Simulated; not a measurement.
# LuRu2Si2 (ThCr2Si2 type): other levels of theory at one geometry

An exercise on one series of results from a longer session: the logs are not shown, and one member is left open.

Computed with an electronic-structure code (DFT at several levels, plane waves, PAW, unless a step's input says otherwise).

2 further runs of the same task are left out: 2 that didn't finish.

### The structure to begin with

It takes space group I4/mmm (No. 139, tetragonal). Conventional cell: a = 4.157 Å, b = 4.157 Å, c = 9.479 Å, α = 90.00°, β = 90.00°, γ = 90.00°. Around Lu (site symmetry 4/mmm) lie 8 Ru at 3.15 Å and 10 Si at 3.19 to 3.51 Å. Ru (site symmetry -4m2) has 4 Si at 2.37 Å as nearest neighbours. Si (site symmetry 4mm) has 4 Ru at 2.37 Å and 1 Si at 2.46 Å and 4 Lu at 3.19 Å as nearest neighbours.

As a file:

```
CELL_PARAMETERS angstrom
-2.07849 2.07849 4.73934
2.07849 -2.07849 4.73934
2.07849 2.07849 -4.73934
ATOMIC_POSITIONS crystal
Lu 0.00000 0.00000 0.00000
Ru 0.75000 0.25000 0.50000
Ru 0.25000 0.75000 0.50000
Si 0.37015 0.37015 0.00000
Si 0.62985 0.62985 0.00000
```

An earlier run at PBE left this cell at 16.380 Å³/atom and 0.00 GPa (10×10×10 mesh), metallic.

Levels to run: PBE+SOC; r²SCAN; PBEsol; LDA. Hardware: 4 threads of Arm Neoverse V2, shared host.

The first run:

input.yaml reads:

```yaml
crystal:
  lattice:
    - [-2.0784919668, 2.0784919668, 4.7393439839]
    - [2.0784919668, -2.0784919668, 4.7393439839]
    - [2.0784919668, 2.0784919668, -4.7393439839]
  atoms:
    - { symbol: Lu, position: [0.0, 0.0, 0.0] }
    - { symbol: Ru, position: [0.75, 0.25, 0.5] }
    - { symbol: Ru, position: [0.25, 0.75, 0.5] }
    - { symbol: Si, position: [0.3701482285, 0.3701482285, 0.0] }
    - { symbol: Si, position: [0.6298517715, 0.6298517715, 0.0] }
basis:
  ecutwfc: 420
  ecutrho_ratio: 4
kpoints:
  mp_grid: { grid: [10, 10, 10] }
hamiltonian:
  xc: pbe
scf:
  occupations: { method: gaussian, width: 0.05 }
output:
  forces: true
  stress: true
  eigenvalues: true
  populations: true
  hubbard: { sites: [{ species: Lu, l: f }] }
  dos: { projected: true, de: 0.02 }
  write_density: true
  write_potential: true
  elf: true
  volumetric_format: npy
magnetization:
  noncollinear: true
  spin_orbit: true
```

Launch:

```bash
$ dft run input.yaml --threads 4 --pin off --max-ram 8192MiB --backend cpu --events-out ev --progress --plain --runs-dir out
```

Steps of the session up to this table: PBE+SOC; r²SCAN; PBEsol; LDA.

One of the session's tables, all rows but one given; the rest of the session is left out.

```
  level  pressure (GPa)
    PBE             0.0
    LDA            -9.0
 PBEsol               ?
PBE+SOC            -0.1
 r²SCAN            -3.1
```

**Question.** Estimate the row for PBEsol.

As computed: pressure (GPa): -5.2. In the column «pressure (GPa)» it lies between LDA (-9.0) and r²SCAN (-3.1).

The pressure runs from -9.0 GPa (LDA) to 0.0 GPa (PBE); a negative pressure means that level wants a smaller cell, a positive one a larger cell. Total energies of different levels have different zeros and can't be compared.
